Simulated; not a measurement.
# Two self-consistent states of NiPtF6

Aim: solve NiPtF6 (derived from a known structure by a point defect) from each of its saved states, at one geometry and mesh, and see which is lowest and how they differ.

Program: an electronic-structure code. Level of theory: DFT, PBE, with U_eff = 6.37 eV on Ni d, plane waves, PAW. These are calculated values, not measurements.

**1. The system as given**

Cell: a = 4.846 Å, b = 5.018 Å, c = 5.024 Å, α = 63.61°, β = 117.52°, γ = 122.55°. First neighbours, in Å: Ni1: 5 F at 1.87 to 2.02, 1 Pt at 2.10; Pt2: 1 F at 1.47; F3: 1 F at 1.87, 1 Ni at 2.02; F4: 1 F at 1.88, 1 Ni at 1.97; F5: 1 F at 1.75, 1 Ni at 2.02; F6: 1 F at 1.94, 1 Ni at 1.98; F7: 1 F at 1.65, 1 Ni at 1.87; F8: 1 Pt at 1.47.

Structure file:

```xyz
8
Lattice="4.8427 -0.1574 0.1047 -2.5577 4.3139 -0.1732 -2.3699 1.3614 4.2151" Properties=species:S:1:pos:R:3 pbc="T T T"
Ni   -0.1245    2.7085    2.1131
Pt   -1.1146    1.4435    3.4724
F     1.4471    2.5327    3.3772
F    -0.7359    4.2649    3.1570
F     0.9425    4.0601    1.0577
F    -1.6625    3.0722    0.9228
F     0.5701    1.2491    1.1704
F     0.0242    0.1544    0.0658
```

The states: A, Ni1 up, F8 down (collinear spin); B, no atom with a moment over 0.3 μB (no spin polarisation). Each run reads its own saved solution as saved_state.

**2. State A: the run**

File input.yaml:

```yaml
crystal:
  lattice:
    - [4.842706, -0.15744, 0.104734]
    - [-2.5577, 4.313935, -0.173236]
    - [-2.369928, 1.361365, 4.215147]
  atoms:
    - { symbol: Ni, position: [0.479486, 0.484617, 0.509317] }
    - { symbol: Pt, position: [0.215935, 0.083132, 0.821846] }
    - { symbol: F, position: [0.882279, 0.368596, 0.794426] }
    - { symbol: F, position: [0.629174, 0.770178, 0.764979] }
    - { symbol: F, position: [0.793358, 0.885665, 0.267623] }
    - { symbol: F, position: [0.113233, 0.639784, 0.242404] }
    - { symbol: F, position: [0.367243, 0.215423, 0.27739] }
    - { symbol: F, position: [0.029691, 0.031766, 0.016179] }
kpoints:
  mp_grid: { grid: [5, 5, 4], shift: [0.5, 0.5, 0.5] }
magnetization:
  spin_polarized: true
scf:
  occupations: { method: fermi_dirac }
  lower_state_search: "off"
  max_iter: 200
hamiltonian:
  pseudopotentials: { kind: paw }
  xc: pbe
  hubbard:
    projectors: all-electron-ortho-atomic
    sites: [{ species: Ni, l: d, u_eff: 6.37 }]
basis:
  ecutwfc: 420
  fft_grid_basis: typed
output:
  forces: true
  stress: true
  eigenvalues: true
  bader: true
  populations: true
  elf: true
  write_potential: true
  volumetric_format: npy
  dos:
    e_range: [-12, 8]
    de: 0.05
    projected: { site_lists: { F: [F], Ni: [Ni], Pt: [Pt] } }
checkpoint:
  read: saved_state
```

What it wrote (excerpt; [...] marks lines left out):

```text
Warning: checkpoint.read: basis.xc_grid differs: saved 1, current 2 (points along each axis for each point of the dense box; where the key is left out runs that use forces, runs that use the stress, dielectric runs by a finite field, finite-displacement phonons, runs of [...]
Warning: RAYON_NUM_THREADS=1 ignored (pool sized by the plan → 1); use --threads N
Ni: projections on atomic orbitals take those of the free atom [Ne] 3s2 3p6 3d8 4s2, of charge +0.00 (hamiltonian.pseudopotentials.projection_atoms); the dataset's partial waves leave at most 1.6e-6 of an orbital's norm unspanned inside its sphere
Pt: projections on atomic orbitals take those of the free atom [Kr 4d10 4f14] 5s2 5p6 5d9 6s1, of charge +0.00 (hamiltonian.pseudopotentials.projection_atoms); the dataset's partial waves leave at most 9.1e-5 of an orbital's norm unspanned inside its sphere
F: projections on atomic orbitals take those of the free atom [He] 2s2 2p5, of charge +0.00 (hamiltonian.pseudopotentials.projection_atoms); the dataset's partial waves leave at most 1.6e-8 of an orbital's norm unspanned inside its sphere
band count auto-derived: 49 (N_el = 78.0; filled up to band 39; 47 by the electrons, moments and atoms)
[...]
Pseudopotentials: kind: paw
Pseudopotential: Ni, paw, valence charge 18, recommended cutoff 420 eV (normal), Ni.paw
Pseudopotential: Pt, paw, valence charge 18, recommended cutoff 420 eV (normal), Pt.paw
Pseudopotential: F, paw, valence charge 7, recommended cutoff 420 eV (normal), F.paw
Functional definition: PBE
[...]
Crystal: 8 atoms, lattice volume = 88.145 Å³
[...]
E sigma→0 (E₀):  -23189.598087 eV
Entropy (-TS):   -0.098280 eV (-12.285 meV/atom)
Fermi energy:    6.743402 eV
[...]
--- Forces (eV/Å), atoms counted from 1 ---
  atom   1  Ni     2.96406134     5.72069102    -4.12904990
  atom   2  Pt    21.01239303    -6.54600752   -11.33800556
  atom   3  F     -2.65492118     1.82141369    -2.36297879
  atom   4  F     -1.00862802    -2.71659442    -1.91176370
  atom   5  F     -4.47609522    -0.85559177     3.45729305
  atom   6  F      2.06575621    -2.21039822     1.62189791
  atom   7  F      2.20195331     4.50268364     4.78783806
  atom   8  F    -20.10440490     0.28381813     9.87470213
[...]
--- Stress (GPa, compression-positive) ---
       71.307018       2.257521     -36.948505
        2.257718      37.080768       1.450229
      -36.948494       1.450196      57.111460
  P = ⅓ Tr σ = 55.1664 GPa (551.664 kbar)
--- Band table (eV; the first three rows and the last of 100) ---
[...]
Occupation matrices written to <dir>
--- Löwdin populations: 8 sites ---
  site symbol       q [e]    m [muB]
     0     Ni     16.7711     1.4060
     1     Pt     16.6520    -0.2495
     2      F      7.5129    -0.1111
     3      F      7.5161    -0.0260
     4      F      7.4667     0.0088
     5      F      7.5318    -0.0405
     6      F      7.4136    -0.1757
     7      F      6.7641    -0.3712
  spilling = 0.004765 (of n_electrons = 78.000000)
--- Bader charges: 8 sites ---
  site symbol  charge [e]  shift [e]    m [muB]
     0     Ni      1.2768     0.0111     1.4097
     1     Pt      1.3873     0.0019    -0.2530
     2      F     -0.5474     0.0009    -0.1114
     3      F     -0.5553     0.0014    -0.0300
     4      F     -0.5237     0.0007     0.0023
     5      F     -0.5684     0.0012    -0.0431
     6      F     -0.4557     0.0023    -0.1793
     7      F     -0.0136     0.0064    -0.3543
  estimated error of the sums over rays = 3.8e-4 e
```

Run time: 2.1 min. Hardware: 1 thread of an Arm CPU, shared host; peak memory 0.63 GiB.

**3. State A: levels and charges**

States per cell by energy window, from dos.tsv and pdos.tsv (tetrahedra; eV from the Fermi level):

```csv
from,to,total,up,down,F p,Ni d,Pt d
-7.0,-6.0,1.97,1.97,0.00,0.41,1.37,0.12
-6.0,-5.0,5.11,3.03,2.08,1.38,3.11,0.45
-5.0,-4.0,4.12,1.22,2.90,2.13,1.18,0.47
-4.0,-3.0,6.84,3.40,3.44,4.62,0.74,1.19
-3.0,-2.0,8.94,3.88,5.06,6.36,0.91,1.43
-2.0,-1.0,10.88,5.45,5.43,8.62,0.49,1.56
-1.0,0.0,6.19,3.10,3.09,4.30,0.34,1.45
0.0,1.0,2.64,1.99,0.65,1.47,0.15,0.75
1.0,2.0,1.30,0.95,0.35,0.57,0.06,0.37
2.0,3.0,1.00,0.00,1.00,0.26,0.37,0.28
3.0,4.0,1.22,0.76,0.46,0.29,0.36,0.15
4.0,5.0,1.78,0.24,1.54,0.37,0.75,0.12
```

Gathered by element (positive charge: electrons given up): Löwdin charges also hold the electrons that the projection spills.

| element | atoms | Bader charge (e) | Bader volume (Å³) | Löwdin charge (e) | Bader moment, size (μB) |
| --- | --- | --- | --- | --- | --- |
| Ni | 1 | +1.28 | 8.3 | +1.23 | 1.41 |
| Pt | 1 | +1.39 | 16.9 | +1.35 | 0.25 |
| F | 6 | -0.57 to -0.01 | 4.9 to 11.9 | -0.53 to +0.24 | 0.00 to 0.35 |

The Löwdin projection spills 0.5 % of the electrons and depends on the orbitals chosen; where it disagrees with Bader's partition, neither is an observable.

Occupation eigenvalues of the Hubbard shells:

| atom | shell | spin | eigenvalues |
| --- | --- | --- | --- |
| Ni1 | d | up | 0.90 0.97 0.98 0.99 1.00 |
| Ni1 | d | down | 0.16 0.30 0.97 0.99 1.00 |

The main site moments: Ni1 up, F8 down.

**4. State B: the run**

input.yaml: that of step 2 with these lines changed.

```diff
@@ -17,3 +17,3 @@
 magnetization:
-  spin_polarized: true
+  spin_polarized: false
 scf:
```

What it wrote (excerpt; [...] marks lines left out):

```text
Warning: checkpoint.read: basis.xc_grid differs: saved 1, current 2 (points along each axis for each point of the dense box; where the key is left out runs that use forces, runs that use the stress, dielectric runs by a finite field, finite-displacement phonons, runs of [...]
Warning: RAYON_NUM_THREADS=1 ignored (pool sized by the plan → 1); use --threads N
Ni: projections on atomic orbitals take those of the free atom [Ne] 3s2 3p6 3d8 4s2, of charge +0.00 (hamiltonian.pseudopotentials.projection_atoms); the dataset's partial waves leave at most 1.6e-6 of an orbital's norm unspanned inside its sphere
Pt: projections on atomic orbitals take those of the free atom [Kr 4d10 4f14] 5s2 5p6 5d9 6s1, of charge +0.00 (hamiltonian.pseudopotentials.projection_atoms); the dataset's partial waves leave at most 9.1e-5 of an orbital's norm unspanned inside its sphere
[...]
  atom   6  F      2.88656017    -2.51106147     2.32138555
  atom   7  F      1.48272993     6.11739429     5.85053176
  atom   8  F    -20.57860423    -0.12498201     9.76828807
[...]
--- Stress (GPa, compression-positive) ---
       67.423904       6.413862     -38.694092
        6.413871      34.489588       0.002566
      -38.694081       0.002569      53.438770
  P = ⅓ Tr σ = 51.7841 GPa (517.841 kbar)
--- Band table (eV; the first three rows and the last of 50) ---
[...]
Occupation matrices written to <dir>
--- Löwdin populations: 8 sites ---
  site symbol       q [e]
     0     Ni     16.8809
     1     Pt     16.6837
     2      F      7.4771
     3      F      7.4749
     4      F      7.4559
     5      F      7.4747
     6      F      7.3897
     7      F      6.8077
  spilling = 0.004556 (of n_electrons = 78.000000)
--- Bader charges: 8 sites ---
  site symbol  charge [e]  shift [e]
     0     Ni      1.2190     0.0108
     1     Pt      1.3599     0.0025
     2      F     -0.5233     0.0010
     3      F     -0.5241     0.0015
     4      F     -0.5051     0.0006
     5      F     -0.5270     0.0013
     6      F     -0.4454     0.0025
     7      F     -0.0539     0.0064
  estimated error of the sums over rays = 3.8e-4 e
```

It took 1.7 min on 1 thread of an Arm CPU, shared host; peak memory 0.51 GiB.

**5. State B: levels and charges**

States per cell by energy window, from dos.tsv and pdos.tsv (tetrahedra; eV from the Fermi level):

```csv
from,to,total,F p,Ni d,Pt d
-7.0,-6.0,0.56,0.23,0.24,0.06
-6.0,-5.0,7.42,2.69,3.71,0.69
-5.0,-4.0,6.04,3.42,1.63,0.64
-4.0,-3.0,7.98,5.62,1.22,0.90
-3.0,-2.0,8.35,6.28,0.66,1.23
-2.0,-1.0,9.90,7.67,0.45,1.62
-1.0,0.0,3.71,1.71,0.37,1.51
0.0,1.0,4.16,1.84,1.21,0.85
1.0,2.0,1.88,0.79,0.27,0.51
2.0,3.0,0.00,0.00,0.00,0.00
3.0,4.0,2.00,0.52,0.10,0.34
4.0,5.0,0.00,0.00,0.00,0.00
```

By element, from the tables in the log (a charge is positive for electrons lost): Löwdin charges also hold the electrons that the projection spills.

```
element  atoms  Bader charge (e)  Bader volume (Å³)  Löwdin charge (e)
     Ni      1             +1.22                8.4              +1.12
     Pt      1             +1.36               17.1              +1.32
      F      6    -0.53 to -0.05        4.9 to 11.9     -0.48 to +0.19
```

Löwdin charges rest on a small set of atomic orbitals that misses 0.5 % of the electrons, so they need not add up to the cell's charge and can differ from Bader's even in sign.

Eigenvalues of the corrected shells' occupation matrices:

```
atom  shell  spin               eigenvalues
 Ni1      d  each  0.47 0.75 0.97 0.99 1.00
```

**6. Comparison**

```csv
state,free energy (meV/atom),largest site moment (μB),size of the net moment (μB/cell),gap (eV),pressure (GPa),largest force (eV/Å),SCF cycles
A,0.0,1.35,0.44,metal,55.2,24.76,12
B,101.3,–,–,metal,51.8,25.52,15
```

What this shows: State A lies lowest, 101.3 meV per atom under state B. The atoms are far from rest (forces to 25.5 eV/Å), so order and character hold for this geometry alone. At the same volume their pressures differ by 3.4 GPa, the state with the larger moments having the higher pressure, so it wants the larger volume. Not all runs allow spin: where it is off, the gap in energy is mostly the cost of forbidding moments, not two ends of one search.

Caveats: the k mesh is coarse for a cell without a gap; atoms or cell far from equilibrium.
